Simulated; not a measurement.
## Structure relaxation of ScAg2

All numbers below come from an electronic-structure code, DFT PBE, scalar-relativistic, plane waves, PAW. Cutoff 420 eV, Γ-centred k mesh, Gaussian smearing, no spin polarisation in the final step.

ScAg2 was placed on the 2H molybdenite structure type (P6_3/mmc, No. 194), with Sc in place of Mo, Ag in place of S, at a guessed volume.

```
CELL_PARAMETERS angstrom
3.18097 0.00000 0.00000
-1.59048 2.75480 0.00000
0.00000 0.00000 12.37267
ATOMIC_POSITIONS crystal
Sc 0.33333 0.66667 0.25000
Sc 0.66667 0.33333 0.75000
Ag 0.33333 0.66667 0.62750
Ag 0.66667 0.33333 0.12750
Ag 0.33333 0.66667 0.87250
Ag 0.66667 0.33333 0.37250
```

Cell and atoms relax at zero pressure; the relaxation can't lower the symmetry of the start. After a coarse first stage the cell is made exact in the group found at 0.06 Å.

Energies over the elements count from the elements' standard structures at the same level, with no empirical corrections.

Which crystal results?

It keeps P6_3/mmc (No. 194), but not the shape of the type it started on. Conventional cell: a = 3.115 Å, c = 14.172 Å. Sc is coordinated by 6 Ag at 2.97 Å and 6 Sc at 3.12 Å; Ag has 9 Ag at 2.96–3.12 Å and 3 Sc at 2.97 Å.

Space group P6_3/mmc (No. 194). a = 3.115 Å, b = 3.115 Å, c = 14.172 Å, α = 90.00°, β = 90.00°, γ = 120.00°
| atom | site | symmetry | x | y | z |
| --- | --- | --- | --- | --- | --- |
| Sc | 2c | -6m2 | 0.3333 | 0.6667 | 0.2500 |
| Ag | 4f | 3m. | 0.3333 | 0.6667 | 0.5829 |

What are its volume, energy, density and gap?

The volume per atom is 19.85 Å³, the density is 7.27 g/cm³ and the energy over the elements is -0.02 eV/atom. The gap on the 12×12×4 mesh is 0 eV (a metal).

The final run used a 12×12×4 mesh on its 6-atom cell and 0.10 eV smearing. For metals, differences of a few meV/atom aren't resolved. A structure relaxed within its symmetry needn't be a true minimum.

Cost: 3 runs of about 1.2 core-minutes in all, on Intel Xeon 6975P-C (Granite Rapids) (shared hosts).